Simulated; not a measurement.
## How far is PAW off for GeI$_{2}$?

```yaml
crystal:
  lattice:
    - [4.30222, 0.00000, 0.00000]
    - [-2.15111, 3.72584, 0.00000]
    - [0.00000, 0.00000, 7.77126]
  atoms:
    - { symbol: Ge, position: [0.00000, 0.00000, 0.00000] }
    - { symbol: I, position: [0.33333, 0.66667, 0.22426] }
    - { symbol: I, position: [0.66667, 0.33333, 0.77574] }
```

Atoms are numbered in the order listed.

The structure comes from a relaxation in the same program, started in the CdI2 type, and has space group P-3m1. Whether it is a known phase or the ground state wasn't checked.

No spin–orbit coupling, which matters for the heavy atoms here.

Levels of theory: DFT, PBE, PAW with the program's default frozen-core files, scalar-relativistic; DFT, PBE, all-electron PAW with datasets made for the crystal, scalar-relativistic; DFT, PBE, all-electron LAPW, scalar-relativistic.

For PAW: a Γ-centred 10×10×6 k mesh, Fermi–Dirac smearing of 0.08 eV, cutoff 420 eV, no spin polarisation. The crystal-made all-electron datasets (AE datasets) take a cutoff of 140 eV at this cell. LAPW targets a basis error of 1 meV/atom. The runs share mesh, smearing and spin set-up. Plane-wave (PAW) pressures include the program's estimate of the Pulay term.

Stress and pressure are positive in compression.

No spin–orbit coupling: at heavy atoms the gradients can be off by tens of per cent for that reason.

Levels count from the top of the valence band.

| quantity | PAW | AE datasets | LAPW |
| --- | --- | --- | --- |
| pressure (GPa) | 0.00 | 0.01 | 0.01 |
| band gap (eV) | 2.014 | 2.014 | 2.014 |
| highest filled level at M (eV) | -0.756 | -0.756 | -0.756 |
| lowest empty level at M (eV) | 2.774 | 2.774 | 2.774 |
| highest filled level at L (eV) | -0.994 | -0.994 | -0.994 |
| lowest empty level at L (eV) | 3.054 | 3.054 | 3.054 |
| highest filled level at Γ (eV) | -0.836 | -0.836 | -0.836 |
| lowest empty level at Γ (eV) | 2.144 | 2.144 | 2.144 |
| field gradient Vzz at Ge1 (10²¹ V/m²) | 0.20 | 0.19 | – |
| field gradient Vzz at I2 (10²¹ V/m²) | -0.62 | -0.60 | – |

Time and hardware: 3 timed runs behind this (inputs of 3 atoms) took 23 to 71 s of wall time each, on one thread (processor not recorded). The program was a development build.
